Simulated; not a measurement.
# Zr6GeRu: a first pass over candidate cells

These are results of an electronic-structure code, DFT PBE, scalar-relativistic, plane waves, PAW, not measurements. The screen uses 420 eV, coarse Γ-centred meshes (up to 0.6 Å⁻¹ on the start cell), Gaussian smearing of 0.2 eV, tolerances of 0.08 eV/Å and 0.8 GPa and 16 steps at most, with the symmetry of each start kept. No spin polarisation. Energies are free energies per atom, good to about 0.1 eV/atom between metallic cells, end volumes are rough, and groups of ends are read at 0.1 Å.

The candidates are structure types from databases with the species swapped, cells proposed by chemical analogy and random cells on Wyckoff sites, with guessed sizes.

```tsv
#	made from	sites	V start (Å³/atom)
1	random sites (R-3m)	Zr 18f; Ge 3b; Ru 3a	17.0
2	random sites (F-43m)	Zr 16e, 4d, 4c; Ge 4b; Ru 4a	19.0
3	random sites (R-3m)	Zr 18g; Ge 3b; Ru 3a	19.7
4	random sites (F-43m)	Zr 24f; Ge 4b; Ru 4c	20.4
5	proposed by analogy (P4/mmm)	Zr 2h, 2h, 2g; Ge 1b; Ru 1a	20.5
6	random sites (Pm-3m)	Zr 6f; Ge 1a; Ru 1b	20.0
7	Nb6SiSn cell (Pm-3)	Zr 6f; Ge 1b; Ru 1a	17.2
8	LaGa6Pd cell (P4/mmm)	Zr 4i, 2h; Ge 1a; Ru 1b	16.2
9	random sites (Fm-3m)	Zr 24e; Ge 4b; Ru 4a	17.8
10	random sites (Pm-3m)	Zr 3d, 3c; Ge 1a; Ru 1b	19.3
11	random sites (I4/mmm)	Zr 4c, 8f; Ge 2a; Ru 2b	17.5
12	MnCuPt6 cell (Fm-3m)	Zr 24d; Ge 4a; Ru 4b	16.5
13	random sites (P-3m1)	Zr 6i; Ge 1a; Ru 1b	19.6
14	TaNbAl6 cell (P4/mmm)	Zr 1c, 1b, 4i; Ge 1d; Ru 1a	16.6
15	random sites (P4/mmm)	Zr 2g, 2f, 2e; Ge 1b; Ru 1c	18.8
16	MnAlNi6 cell (P4/mmm)	Zr 1c, 1d, 4i; Ge 1b; Ru 1a	16.6
17	proposed by analogy (P-6m2)	Zr 3j, 3k; Ge 1e; Ru 1b	20.5
18	Nb6GaSn cell (Pm-3)	Zr 6f; Ge 1a; Ru 1b	17.1
19	random sites (I4/mmm)	Zr 8i, 4c; Ge 2a; Ru 2b	20.7
20	GdHoAl6 cell (P-6m2)	Zr 3k, 3j; Ge 1e; Ru 1b	17.9
21	random sites (P6/mmm)	Zr 4h, 2d; Ge 1a; Ru 1b	19.7
22	proposed by analogy (Pm-3)	Zr 6f; Ge 1a; Ru 1b	20.6
23	proposed by analogy (Fm-3m)	Zr 24d; Ge 4a; Ru 4b	20.5
24	random sites (Pm-3m)	Zr 3c, 3d; Ge 1b; Ru 1a	20.4
25	random sites (Fm-3m)	Zr 24d; Ge 4b; Ru 4a	19.1
26	GaNi6Ge cell (P4/mmm)	Zr 1c, 1d, 4i; Ge 1a; Ru 1b	15.1
```

Question: Which candidates end lowest after the short relaxation, and how do the others rank?

Answer: The lowest end has space group P4/mmm (No. 123) and 20.6 Å³/atom; only candidate 5 reaches it. The lowest start before relaxing, candidate 22, ends close behind. 4 other ends lie within 0.1 eV/atom of it, so the top isn't resolved yet.

```
 #  E start (eV/atom)  E end (eV/atom)  end group  V end (Å³/atom)  finished  same end as
 5               0.13             0.00     P4/mmm             20.6       yes            -
 7               0.26             0.03       Pm-3             20.2       yes            -
22               0.03             0.03       Pm-3             20.2       yes            7
18               0.26             0.03       Pm-3             20.2       yes            7
12               0.45             0.08      Fm-3m             20.3       yes            -
16               0.41             0.08     P4/mmm             20.3       yes            -
26               0.86             0.08     P4/mmm             20.2       yes           16
14               0.43             0.09     P4/mmm             20.3       yes            -
23               0.09             0.09      Fm-3m             20.3       yes           12
25               0.12             0.09      Fm-3m             20.3       yes           12
20               1.02             0.12      P-6m2             20.5       yes            -
17               0.14             0.12      P-6m2             20.4       yes           20
11               0.29             0.12     I4/mmm             20.3       yes            -
 8               2.09             0.59     P4/mmm             23.6       yes            -
 3               1.64             0.78       R-3m             21.8       yes            -
24               0.93             0.84      Pm-3m             23.0       yes            -
10               1.04             0.84      Pm-3m             22.8       yes           24
 1               1.83             0.90       R-3m             22.1       yes            -
 4               3.24             0.91      F-43m             25.4       yes            -
13               2.20             0.92      P-3m1             27.5       yes            -
21               1.94             0.93     P6/mmm             22.4       yes            -
15               2.25             0.98     P4/mmm             26.7       yes            -
 9               6.25             1.21      Fm-3m             33.1       yes            -
19               8.87             1.87     I4/mmm             31.8       yes            -
 6              11.67             2.65      Pm-3m             50.9       yes            -
 2               8.71             3.16      F-43m             39.0       yes            -
```

Energies count from the lowest end; groups are read at 0.1 Å. Ends are matched loosely, so a merged end can be a slightly distorted copy, and ends listed apart can be strained forms of one structure.

A magnetic state wasn't ruled out in cells without spin, among them Pm-3, Fm-3m. The runs shown took about 26 CPU minutes on Intel(R) Xeon(R) Processor @ 2.70GHz, a shared host. Some types were kept out of the candidates beforehand, so the set may lack a known form.
